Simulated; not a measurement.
## Relaxing titanium (bcc)

These are results of DFT, PBE, plane waves (420 eV) with PAW, scalar-relativistic, not measurements.

k-point mesh 13×13×13, Fermi-Dirac smearing 0.05 eV, starting moments 1.00 μB. Cell and atoms relax.

Starting structure:

```cif
data_structure
_symmetry_space_group_name_H-M 'P 1'
_symmetry_Int_Tables_number 1
_cell_length_a 2.8413
_cell_length_b 2.8413
_cell_length_c 2.8413
_cell_angle_alpha 109.471
_cell_angle_beta 109.471
_cell_angle_gamma 109.471
_cell_volume 17.66
loop_
_atom_site_label
_atom_site_type_symbol
_atom_site_fract_x
_atom_site_fract_y
_atom_site_fract_z
_atom_site_occupancy
Ti1 Ti 0.00000 0.00000 0.00000 1
```

Task: What cell does the relaxation end in?

Result: Im-3m with a = 3.256 Å; 17.26 Å³ per atom against 17.66 at the start (-2.3 %).

Task: How much energy does the relaxation gain?

Result: 2.9 meV per atom.

Path of the relaxation (the plane waves are chosen anew near the end, which can shift the energy a little):

```
step  E − E(final) (meV/atom)  V (Å³/atom)  P (GPa)  max force (eV/Å)
   0                     2.95       17.658    -2.34             0.000
   1                     2.31       16.913     2.24             0.000
   2                    -0.04       17.269    -0.06             0.000
   3                    -0.04       17.260     0.00             0.000
   4                     0.00       17.260     0.01             0.000
```

Task: Which magnetic state does it end in?

Result: non-magnetic.

Time and hardware: a run of the PBE relaxation behind this needed 18 s of wall time on 2 threads of AMD EPYC 7571, with a peak memory of 0.4 GiB. Launch command: `dft run input.yaml --threads 2 --pin off --max-ram 6144MiB --backend cpu --events-out ev --progress --plain --runs-dir out`. The host was shared, and the program was a development build.
